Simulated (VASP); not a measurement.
Write the native input for VASP 6.6.1 that does the following.

| Property | Result |
| --- | --- |
| Task | single point |
| Functional | PBEsol |
| Potentials or basis | VASP PAW PBE potentials, release 64 (Ni) |
| Cutoff | 520 eV |
| k mesh | 18 × 18 × 18 |
| Occupations | fermi-dirac, width 0.1 eV |
| Spin | no spin polarisation |
| Dipole correction | no |
| Further INCAR settings | ALGO = Normal; EDIFF = 1e-06; NBANDS = 17 |

The structure of Ni lies in POSCAR:

```
Ni
1.0
    0.0000000000      2.5015151266      2.5015151266
    2.5015151266      0.0000000000      2.5015151266
    2.5015151266      2.5015151266      0.0000000000
Ni
2
Direct
    0.1250000000      0.1250000000      0.1250000000
    0.8750000000      0.8750000000      0.8750000000
```

This isn't the form of Ni at room conditions, which is fcc.

These files were run (other wordings do the same):

INCAR

```
  PREC = Accurate
  ENCUT = 520
  EDIFF = 1E-6
  ISMEAR = -1
  SIGMA = 0.1
  LREAL = False
  LASPH = True
  NELM = 60
  ALGO = Normal
  ISIF = 2
  LWAVE = False
  LCHARG = False
  GGA = PS
  NBANDS = 17
```

KPOINTS

```
regular mesh
0
Gamma
  18 18 18
```

Potentials or basis: VASP PAW PBE potentials, release 64 (Ni).

Run with:

```bash
$ cat potpaw_PBE.64/Ni/POTCAR > POTCAR
$ mpirun -np 1 vasp_std > vasp.out
```

Results of the run:

| Item | Value |
| --- | --- |
| Pressure | 0.1 GPa |
| Band gap on the k mesh | none (metal or under the smearing width) |

Caveat: the PAW data sets were made with another functional, which shifts forces and pressure a little; the run has no spin polarisation.

Run time: 43 s on 1 thread of Intel(R) Xeon(R) 6975P-C (Granite Rapids), with other jobs on the host, peak memory 0.22 GiB.
